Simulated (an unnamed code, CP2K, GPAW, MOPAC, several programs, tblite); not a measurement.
Cd₂SO (ordering on zincblende) from semi-empirical methods to plane-wave DFT

Cd₂SO, ordered on the zincblende lattice (P-4m2) with 4 atoms a cell, relaxed with r2SCAN in the unnamed code, was computed with several methods. Space group P-4m2 (No. 115), tetragonal; conventional cell a = 3.919 Å, c = 5.288 Å, 20.30 Å³ an atom. O has 4 Cd at 2.23 Å; Cd has 2 O at 2.23 Å and 2 S at 2.51 Å; S has 4 Cd at 2.51 Å. Values at 0 K without nuclear motion; spin polarisation is off, and the phase may be a hypothetical one.

```
O Cd S
1.0
     3.91897    0.00000    0.00000
     0.00000    3.91897    0.00000
     0.00000    0.00000    5.28804
O Cd S
1 2 1
Direct
  0.00000 0.00000 0.00000
  0.00000 0.50000 0.79685
  0.50000 0.00000 0.20315
  0.50000 0.50000 0.50000
```

Gaps and times are for a single point on this cell; volume and bulk modulus come from each method's own relaxation or energy curve at fixed shape, which is too stiff where a cell has free coordinates or axes. Times are rough, from shared hosts (Arm Neoverse V1), and each method has its own mesh and cell size. A double dagger marks a value from a curve with shape and coordinates held. PM6 (MOPAC), PM7 (MOPAC), GFN1-xTB (tblite), GFN2-xTB (tblite) treat a cluster of cells at its zone centre, which samples few k points: where these miss a band edge, the gap comes out too large for that reason alone. Gaps from k meshes are read at a limited set of points (mesh, symmetry points, PBE's band edges), so each method's own least gap may be somewhat smaller. xTB and the PM methods were fitted mostly to molecules, and can miss a solid's gap by electronvolts. Minimal bases can be far off for gaps. d marks a direct gap, i an indirect one (no mark: not told apart), a dash a value that wasn't computed or didn't pass its checks.

```
                              method              kind  gap (eV)  own volume (Å³/atom)  bulk modulus (GPa)  atoms computed  processor time
light PBE (260 eV and a coarse mesh)  light plane-wave         0                     –                   –               4           1.5 s
                   GFN1-xTB (tblite)     tight binding         0                     –                   –              72
                   GFN2-xTB (tblite)     tight binding         0                21.86‡                 30‡              72
                         PM7 (MOPAC)    semi-empirical      6.07                21.23‡                157‡              72
                         PM6 (MOPAC)    semi-empirical      2.43                     –                   –              72
                      PBE/SZV (CP2K)       small basis         0                21.25‡                 82‡               4
                                 PBE         semilocal         0                 21.00                 69‡               4            12 s
                     PBE/DZVP (CP2K)       small basis         0                21.33‡                 68‡               4
                              r2SCAN         semilocal    0.37 d                 20.30                 81‡               4            26 s
              PBE/single zeta (GPAW)       small basis    0.07 d                     –                   –               4
```

Against r2SCAN (0.37 eV) and with closed or daggered gaps left aside, the nearest gap at the points sampled is that of PBE/single zeta (GPAW) (-0.30 eV) and the farthest that of PM7 (MOPAC) (+5.70 eV). r2SCAN is only a yardstick of convenience: semilocal gaps usually lie below measured ones, which GLLB-SC and hybrids aim to mend.

Volumes against r2SCAN's: PBE +3.4 %.

With PBE the bands overlap or touch, or nearly. Semilocal functionals can close a real gap, so this doesn't show a metal; small gaps of other methods may in turn close between the points read or with spin-orbit coupling, and the solid may be a semimetal.

The runs are scalar-relativistic, without spin-orbit coupling.
